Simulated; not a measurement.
Method: DFT PBE, scalar-relativistic, plane waves, PAW. All cells share a 420 eV cutoff and Γ-centred k meshes spaced about 0.3 Å⁻¹ or finer (0.25 for metals, 2π included). No spin polarisation.

These relaxed cells of Be3Se2S both derive from the wurtzite structure, more or less distorted, and differ in how Se and S are arranged on its sites.

Cell 1.

```
CELL_PARAMETERS angstrom
5.36945 -3.09918 0.00000
5.36945 3.09918 0.00000
0.00000 0.00000 5.89918
ATOMIC_POSITIONS crystal
Be 0.51415 0.16622 0.11315
Be 0.83378 0.48585 0.11315
Be 0.15382 0.84618 0.13115
Be 0.16622 0.51415 0.61315
Be 0.48585 0.83378 0.61315
Be 0.84618 0.15382 0.63114
Se 0.50332 0.16692 0.49293
Se 0.49668 0.83308 0.99293
Se 0.83308 0.49668 0.49293
Se 0.16692 0.50332 0.99293
S 0.83758 0.16242 0.99419
S 0.16242 0.83758 0.49419
```

Cell 2.

```
CELL_PARAMETERS angstrom
3.58307 0.00000 0.00000
-1.79153 3.10303 0.00000
0.00000 0.00000 17.70185
ATOMIC_POSITIONS crystal
Be 0.66667 0.33333 0.61973
Be 0.33333 0.66667 0.79151
Be 0.66667 0.33333 0.96313
Be 0.33333 0.66667 0.46313
Be 0.66667 0.33333 0.29152
Be 0.33333 0.66667 0.11973
Se 0.33333 0.66667 0.66474
Se 0.66667 0.33333 0.83569
Se 0.33333 0.66667 0.33569
Se 0.66667 0.33333 0.16474
S 0.33333 0.66667 0.00020
S 0.66667 0.33333 0.50020
```

Problem. Which ordering is lower in energy, and by how much?

Solution. Cell 1 (Cmc2_1) is lower; cell 2 (P6_3mc) lies 10 meV/atom higher. Cell 1, 16.4 Å³/atom, gap 3.41 eV on its mesh: around Be on a site of symmetry 1 lie 1 S at 2.11 Å and 3 Se at 2.24 Å; around Be on a site of symmetry m lie 2 S at 2.12–2.14 Å and 2 Se at 2.24 Å; Se is surrounded by 4 Be at 2.24 Å; S has 4 Be at 2.11–2.14 Å. Cell 2, 16.4 Å³/atom, gap 3.24 eV on its mesh: Be on its first site has 1 S at 2.12 Å and 3 Se at 2.22 Å; Be on its second site is surrounded by 4 Se at 2.21–2.24 Å; around Se on its first site lie 4 Be at 2.22–2.24 Å; around S lie 4 Be at 2.12–2.17 Å; 2 more sites not described.

Kohn–Sham gaps at this level usually fall short of measured ones. With atoms moved at random, cell 1 came back. Cell 2 had no clear such test and can be a saddle point. Other orderings may lie lower.

Cost: 3 of the runs behind this (PBE cell relaxation; inputs of 6 to 12 atoms) took 34 to 83 s of wall time each, on one thread of Intel Xeon 6975P-C (Granite Rapids). Launch command: `dft run input.yaml --threads 1 --pin off --max-ram 2560MiB --backend cpu --events-out ev --progress --plain --runs-dir out`. The hosts were shared, so the times are rough. The program was a development build.
